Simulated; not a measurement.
## Cd₄TeSe₃: computed properties

All numbers below come from an electronic-structure code, DFT PBE, scalar-relativistic, plane waves, PAW.

Cutoff 420 eV; k points 8×8×8 on the computed 8-atom cell (Γ-centred); Gaussian smearing, width 0.02 eV; no spin polarisation.

The structure is relaxed at this level of theory with its symmetry kept, and needn't be the ground state of this composition.

```cif
data_structure
_symmetry_space_group_name_H-M 'I-42m'
_symmetry_Int_Tables_number 121
_cell_length_a 6.3036
_cell_length_b 6.3036
_cell_length_c 12.5900
_cell_angle_alpha 90.000
_cell_angle_beta 90.000
_cell_angle_gamma 90.000
_cell_volume 500.27
loop_
_atom_site_label
_atom_site_type_symbol
_atom_site_symmetry_multiplicity
_atom_site_Wyckoff_symbol
_atom_site_fract_x
_atom_site_fract_y
_atom_site_fract_z
_atom_site_occupancy
Cd1 Cd 8 i 0.23957 0.23957 0.37071 1
Te1 Te 2 a 0.00000 0.00000 0.00000 1
Se1 Se 2 b 0.50000 0.50000 0.00000 1
Se2 Se 4 d 0.00000 0.50000 0.25000 1
```

Task: Formation energy from the elements' standard states (uncorrected)?

Result: -0.583 eV/atom.

Task: Kohn–Sham band gap?

Result: 0.47 eV.

Task: Orbital (Löwdin) character of the top 1 eV of the valence band?

Result: Se 4p 55 %, Te 5p 36 %.

Task: Orbital (Löwdin) character of the lowest 1 eV of the conduction band?

Result: Cd 5s 52 %, Se 4p 21 %, Se 4s 10 %, Te 5p 8 %, unprojected 4 %.

Task: Bader charge by site (e)?

Result: Cd (4 in the cell) 0.67, Te (1 in the cell) -0.52, Se (1 in the cell) -0.72, Se (2 in the cell) -0.72.

Spin-orbit coupling is left out, which matters for the bands of heavy elements.

The cell was found from a structure generator's guess, not taken from experiment. Kohn–Sham gaps at this level usually fall short of measured ones. Löwdin shares on free-atom orbitals overweight diffuse shells in the empty bands.

Wall-clock times with 8 atoms in the input, where recorded: PBE cell relaxation, 76 s; PBE single point, 3.9 min. They ran on 4 threads of Arm Neoverse V2. Launch command: `dft run input.yaml --threads 4 --pin off --max-ram 8192MiB --backend cpu --events-out ev --progress --plain --runs-dir out`. The times give a sense of scale, and aren't a controlled comparison. The hosts were shared, so the times are rough. The program was a development build.
